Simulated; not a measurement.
# One structure, 3 elements: Li3Se2, Na3Se2, K3Se2

Plane-wave DFT with scalar-relativistic PAW potentials, cutoff 420 eV, Γ-centred meshes chosen by cell and gap, Gaussian smearing with energies taken to zero width. Every cell was relaxed (cell and atoms) in a run of its own, within the symmetry of its start. Functional: PBE.

All members share space group P-3m1 and the same sites; only the element on one set of sites changes (Li, Na, K). Members needn't be the stable form of their composition. Energies over the elements, where given, are against the elements' standard states in the same functional (H₂, N₂, O₂ and halogens uncorrected, Hg as a solid). The first member:

Space group P-3m1 (No. 164). a = 4.311 Å, b = 4.311 Å, c = 5.753 Å, α = 90.00°, β = 90.00°, γ = 120.00°
| atom | site | symmetry | x | y | z |
| --- | --- | --- | --- | --- | --- |
| Li | 1a | -3m. | 0.0000 | 0.0000 | 0.0000 |
| Li | 2d | 3m. | 0.3333 | 0.6667 | 0.6921 |
| Se | 2d | 3m. | 0.3333 | 0.6667 | 0.2328 |

| compound | V (Å³/atom) | a (Å) | c (Å) | energy over elements (eV/atom) |
| --- | --- | --- | --- | --- |
| Li3Se2 | 18.52 | 4.311 | 5.753 | -0.967 |
| K3Se2 | 37.25 | 5.592 | 6.879 | -0.872 |

**Question.** Predict the member with Na.

**Answer.** V (Å³/atom) 26.33, a (Å) 4.922, c (Å) 6.276, energy over elements (eV/atom) -0.809. Interpolating linearly in period between Li and K would give 27.89 Å³/atom (5.9 % too large), with -0.919 eV/atom over the elements. Over the whole series the volume grows at each step down the group; all are metallic on the mesh; binding against the elements is strongest for Li.

Spin polarisation was left out, and a magnetic state may lie lower.

Timing: 7 timed runs behind this needed 2.2 s to 2.4 min of wall time each (median 9.8 s), on one thread of Arm Neoverse V2 or Intel Xeon Platinum 8488C (Sapphire Rapids), where recorded. Launch command of the longest: `dft run input.yaml --threads 1 --pin off --max-ram 2560MiB --backend cpu --events-out ev --progress --plain --runs-dir out`. Some hosts were shared, so the times are rough. The program was a development build.
